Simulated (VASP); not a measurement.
BaFeO3:

```
Ba Fe O
1.0
     3.97211    0.00000    0.00000
     0.00000    3.97211    0.00000
     0.00000    0.00000    3.97211
Ba Fe O
1 1 3
Direct
  0.00000 0.00000 0.00000
  0.50000 0.50000 0.50000
  0.50000 0.50000 0.00000
  0.00000 0.50000 0.50000
  0.50000 0.00000 0.50000
```

The cell was built by a generator and needn't be a form met in nature.

Base run:

```yaml
Program: VASP 6.6.1
Functional: PBE
Potentials_or_basis: VASP PAW PBE potentials, release 64 (Ba_sv, Fe, O)
Cutoff: 520 eV
k_mesh: 8 × 8 × 8
Occupations: gaussian, width 0.1 eV
Spin: collinear spin, ferromagnetic start
Starting_moments: "[0.0, 3.0, 0.0, 0.0, 0.0] μB"
```

Its results: net moment 3.71 μB per cell; site moments Ba +0.02; Fe +3.00; O +0.16 μB.

Q: The run is repeated on the same cell with these changes: functional from PBE to r2SCAN; further incar settings from ALGO = Normal; EDIFF = 1e-07; NBANDS = 30 to ALGO = Normal; EDIFF = 1e-06; NBANDS = 30. What comes out?

A: Net moment 3.99 μB per cell; site moments Ba +0.01; Fe +3.47; O +0.13 μB.

Caveats: a cell with one magnetic atom can't hold antiferromagnetic order, which such compounds often take.

Of two timed runs behind this (inputs of 5 atoms), the shorter took 45 s of wall time and the longer 75 s, on 4 MPI ranks of Intel Xeon 6975P-C (Granite Rapids). For example: r2SCAN single point, 75 s. Launch command: `mpirun -np 4 vasp_std > vasp.out`. The hosts were shared, so the times are rough.
